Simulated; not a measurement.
Level of theory: DFT PBE, scalar-relativistic, plane waves, PAW. Several structures of Ge4P were relaxed, and the powder pattern of one of them was computed from 10° to 70° in 2θ (λ = 1.5406 Å; lines under 1 % are left out).

Cu Kα1 powder pattern (kinematic, no thermal factors).
2θ (°) (relative intensity): 19.33 (6), 22.24 (97), 23.25 (4), 31.17 (2), 34.95 (1), 36.94 (79), 38.62 (2), 39.24 (100), 45.38 (22), 47.52 (57), 53.07 (28), 65.01 (22), 66.26 (14), 69.63 (24)

Question: Which structure gives it?
A.

Space group R-3m:H (No. 166). a = 5.734 Å, b = 5.734 Å, c = 11.983 Å, α = 90.00°, β = 90.00°, γ = 120.00°
```
atom  site  symmetry       x       y       z
  Ge    9d      .2/m  0.1667  0.3333  0.8333
  Ge    3b       -3m  0.3333  0.6667  0.1667
   P    3a       -3m  0.0000  0.0000  0.0000
```

B.

Space group P4/mmm (No. 123). a = 3.547 Å, b = 3.547 Å, c = 8.099 Å, α = 90.00°, β = 90.00°, γ = 90.00°
| atom | site | symmetry | x | y | z |
| --- | --- | --- | --- | --- | --- |
| Ge | 2h | 4mm | 0.5000 | 0.5000 | 0.3262 |
| Ge | 2g | 4mm | 0.0000 | 0.0000 | 0.1675 |
| P | 1b | 4/mmm | 0.0000 | 0.0000 | 0.5000 |

C.

Space group Im-3m (No. 229). a = 5.978 Å, b = 5.978 Å, c = 5.978 Å, α = 90.00°, β = 90.00°, γ = 90.00°
```csv
atom,site,symmetry,x,y,z
Ge,8c,.-3m,0.2500,0.2500,0.7500
P,2a,m-3m,0.0000,0.0000,0.0000
```

Answer: A. Its strongest line, at 2θ = 39.24°, has d = λ/(2 sin θ) = 2.294 Å and is the (2 0 2) reflection of the conventional R-3m cell with a = 5.734 Å, c = 11.983 Å. The others have their strongest lines at 42.0° (B); 42.7° (C).

The cells needn't be stable.
